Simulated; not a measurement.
Structure optimisation: nickel, simple cubic

All numbers below come from DFT, PBE, plane waves (420 eV) with PAW, scalar-relativistic.

k-point mesh 14×14×14, Fermi-Dirac smearing 0.1 eV, no spin polarisation. Cell and atoms relax.

Starting structure:

```
Ni
1.0
     2.27759    0.00000    0.00000
     0.00000    2.27759    0.00000
     0.00000    0.00000    2.27759
Ni
1
Direct
  0.00000 0.00000 0.00000
```

**Question.** What cell does the relaxation end in?

**Answer.** Pm-3m with a = 2.327 Å; 12.59 Å³ per atom against 11.81 at the start (6.6 %).

**Question.** How much energy does the relaxation gain?

**Answer.** 24.7 meV per atom.

Spin polarisation is off here; a magnetic state may lie lower.

Timing: the PBE relaxation behind this took 8.1 s (wall time) on one thread of Intel Xeon Platinum 8259CL (Skylake/Cascade Lake). The host was shared, and the program was a development build.
